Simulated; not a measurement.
# TiS2 (1T monolayer) under strain

TiS2 (1T monolayer), relaxed with r2SCAN in a PAW code. In-plane lattice: a = 3.425 Å, b = 3.425 Å, γ = 120.0°; thickness between the outer nuclei 2.80 Å. Ti is surrounded by 6 S at 2.42 Å; S is surrounded by 3 Ti at 2.42 Å.

The axes x, y and z are those of this cell:
```yaml
crystal:
  lattice:
    - [3.42550, 0.00000, 0.00000]
    - [-1.71275, 2.96657, 0.00000]
    - [0.00000, 0.00000, 30.11318]
  atoms:
    - { symbol: Ti, position: [0.00000, 0.00000, 0.29887] }
    - { symbol: S, position: [0.33333, 0.66667, 0.34540] }
    - { symbol: S, position: [0.66667, 0.33333, 0.25234] }
```
Two periodic directions, a and b.

Unstrained: The r2SCAN gap is indirect, 0.349 eV (Γ to M), below the direct gap of 0.646 eV at Γ. HSE06 gives an indirect gap of 0.840 eV, from Γ to M; the least direct gap is 1.202 eV at Γ. Meshes: r2SCAN 12×12×1, HSE06 6×6×1. Strains are changes of length per length, and xy shears are angles. After each strain the atoms were relaxed again with r2SCAN within the symmetry that the strain leaves, so tilts or polar shifts that break it weren't tested; points keep the names that they have in the unstrained zone. These are computed values for a spin-unpolarised cell that may be hypothetical; none is a measurement.

Changes of the least gap in eV (an overlap counts as a negative gap):
```
                                     strain  area change (%)  space group  r2SCAN   HSE06  energy rise, r2SCAN (meV/atom)
xy shear, engineering strain (angle) +5.0 %             -0.1            –  -0.208  -0.231                             9.3
                    uniaxial -5.0 % along y             -5.0            –  -0.517  -0.594                            24.2
                    in-plane biaxial +1.0 %             +2.0            –  +0.112  +0.130                             2.2
```

Xy shear, engineering strain (angle) +5.0 %. HSE06: the gap goes from 0.840 to 0.609 eV (-0.231 eV). Stress change with r2SCAN, compression positive: xx +0.04, yy +0.14, xy -1.76 N/m.

Uniaxial -5.0 % along y, other directions held. r2SCAN: gap 0.35 before, none (overlap 0.17) after (eV); it has closed. HSE06: the gap goes from 0.840 to 0.246 eV (-0.594 eV). Stress change with r2SCAN, compression positive: xx +0.98, yy +4.66 N/m.

In-plane biaxial +1.0 %. HSE06: the gap goes from 0.840 to 0.970 eV (+0.130 eV); with r2SCAN the top three valence levels at Γ, grouped 2+1 from the top over 1353 meV, become 2+1 over 1196 meV. Stress change with r2SCAN, compression positive: xx -1.00, yy -1.00 N/m. For HSE06, dE_g/d ln A = 6.5 eV over this step.

Overlapping bands make a metal at that level, for which these meshes are coarse; small forces, stresses and energy differences are uncertain. A small overlap in a semilocal functional can be an artefact that a hybrid or GW lifts.

The meshes of the hybrids are coarse, so their gaps aren't converged to the digits shown.

The splittings at Γ are without spin-orbit coupling, which regroups them where it is of like size.

Wall time of the runs with 3 atoms in the input: r2SCAN single point (4 runs), 5.8 to 18 s each; HSE06 single point (4 runs), 54 s to 2.8 min each. They ran on 4 threads of Arm Neoverse V2. Launch command: `dft run input.yaml --threads 4 --pin off --max-ram 5529MiB --backend cpu --events-out ev --progress --plain --runs-dir out`. This isn't a like-for-like benchmark. The hosts were shared, and the program was a development build.
